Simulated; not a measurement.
Method: DFT PBE, scalar-relativistic, plane waves, PAW. Settings: cutoff 420 eV, Γ-centred meshes spaced at most about 0.3 Å⁻¹, and about 0.25 Å⁻¹ or finer for metals (2π included), Gaussian smearing. No spin polarisation.

Each guess is relaxed in cell and atoms at zero pressure, on a coarse mesh first where it starts far from rest and then on a converged one. The steps can't lower the symmetry of the start, but it can rise. Energies are static (0 K, no zero-point motion).

Two unrelaxed guesses for Al₂BSb₃:

Guess 1.

```
Al B Sb
1.0
    -1.96745    1.96745    8.34720
     1.96745   -1.96745    8.34720
     1.96745    1.96745   -8.34720
Al B Sb
2 1 3
Cartesian
  1.9674 0.0000 6.9561
  1.9674 0.0000 1.3911
  0.0000 1.9674 4.1736
  0.0000 0.0000 0.0000
  0.0000 0.0000 11.1297
  0.0000 0.0000 5.5647
```

Guess 2.

```
Al B Sb
1.0
     3.93491    0.00000    0.00000
    -1.96745    3.40773    0.00000
     0.00000    0.00000    9.63852
Al B Sb
2 1 3
Direct
  0.00000 0.00000 0.75000
  0.66667 0.33333 0.08333
  0.33333 0.66667 0.41667
  0.00000 0.00000 0.00000
  0.33333 0.66667 0.66667
  0.66667 0.33333 0.33333
```

Question: Which guess leads to the lower structure, and by how much?

Answer: Guess 1 ends lower, by 17 meV/atom. Guess 1: I-4m2 at 21.5 Å³/atom → I-4m2 at 26.0 Å³/atom; Guess 2: P3m1 at 21.5 Å³/atom → P3m1 at 26.2 Å³/atom. Counting Sb atoms around Al and B (those within 1.25 times the shortest such distance or 1.15 times the sum of covalent radii; a plus sign parts nearer from farther groups), the end of guess 1 has Al 4, B 4 and the end of guess 2 has Al 4, B 1+3. End of guess 1. Conventional cell: a = 4.145 Å, c = 18.160 Å. Al has 4 Sb at 2.64–2.65 Å; around B lie 4 Sb at 2.42 Å; Sb on a site of symmetry 2mm is surrounded by 2 B at 2.42 Å and 2 Al at 2.65 Å; 1 more site not described. End of guess 2. Conventional cell: a = 4.177 Å, c = 10.417 Å. Al on its first site has 4 Sb at 2.62–2.70 Å; around B lie 1 Sb at 2.30 Å and 3 Sb at 2.51 Å; Sb on its first site is surrounded by 4 Al at 2.62–2.67 Å; 3 more sites not described.

Ends held by symmetry can be saddle points. Neither end is the lowest form computed: that has Al and B ordered on wurtzite sites, space group Cmc2_1 (No. 36) and lies 74 meV/atom below the better end. Even the lowest of the cells shown lies +0.16 eV/atom against the elements. The k mesh leaves some 4 meV/atom of noise in the energy of each metallic cell. Spin–orbit coupling, which can matter for Sb, is left out. Some types were kept out of the candidates beforehand, so the set may lack a known form.
